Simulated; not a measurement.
A crystal relaxed with r2SCAN has space group P-4m2 (No. 115) and a = 3.758 Å, c = 5.760 Å.

| atom | site | x | y | z |
| --- | --- | --- | --- | --- |
| Xx | 1a | 0.0000 | 0.0000 | 0.0000 |
| As | 2g | 0.0000 | 0.5000 | 0.1944 |
| In | 1c | 0.5000 | 0.5000 | 0.5000 |

The r2SCAN gap is direct at Γ: 0.07 eV. (With 0.02 eV of smearing so small a gap leaves both edges partly filled, and it could close between the points sampled.) HSE06 gives a direct gap of 0.50 eV at Γ. A second conduction valley, at R, lies only 17 meV higher, so their order isn't settled. With PBE the bands overlap by 0.08 eV (counted from 1, band 23 peaks at Γ and band 24 bottoms out at R): no gap. Meshes: r2SCAN 8×8×4, HSE06 6×6×4, PBE 8×8×4.

**Question.** Which element is Xx?
A. B
B. Al
C. Ga
D. Tl

**Answer.** A. Xx is B: InBAs2 as one 4-atom ordering (P-4m2) on the zincblende lattice. B has 4 As at 2.19 Å; As has 2 B at 2.19 Å and 2 In at 2.57 Å; In has 4 As at 2.57 Å.

All values are calculated for a non-magnetic cell, which may be hypothetical.

No spin-orbit coupling is included; it can move band edges with weight on the heavy atoms by tenths of an eV.

The meshes of the hybrids are coarse, so their gaps aren't converged to the digits shown.

Wall-clock times with 4 atoms in the input: PBE band structure, 7.4 s; r2SCAN single point, 10 s; PBE relaxation, 20 s; r2SCAN relaxation, 30 s; HSE06 single point, 2.7 min. They ran on 2 threads of Intel Xeon Platinum 8488C (Sapphire Rapids). This isn't a like-for-like benchmark. The hosts were shared, so the times are rough. The program was a development build.
